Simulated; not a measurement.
System: HoN (rock salt type), 2 atoms in the cell.

These are results of an electronic-structure code, PBE, plane waves, PAW datasets (generated hard set), not measurements.

Cutoff 700 eV; k-mesh 8×8×8 Γ-centred; Fermi–Dirac smearing of 0.1 eV; no spin polarisation; no spin–orbit coupling.

```xyz
2
Lattice="0.0000 2.4370 2.4370 2.4370 0.0000 2.4370 2.4370 2.4370 0.0000" Properties=species:S:1:pos:R:3 pbc="T T T"
Ho    0.0000    0.0000    0.0000
N     2.4370    2.4370    2.4370
```

Problem. Is the cell under compression or tension, and by how much?

Solution. The pressure is -2.43 GPa, so at these settings the cell is stretched and would shrink.

Problem. Metal or insulator on this mesh?

Solution. No gap opens on the mesh: metallic.

The stress includes the program's correction for the finite plane-wave basis.

The k-mesh is modest, so these values aren't fully converged in k. The open f shell is treated without spin here, so this is a model state and not the ground state.
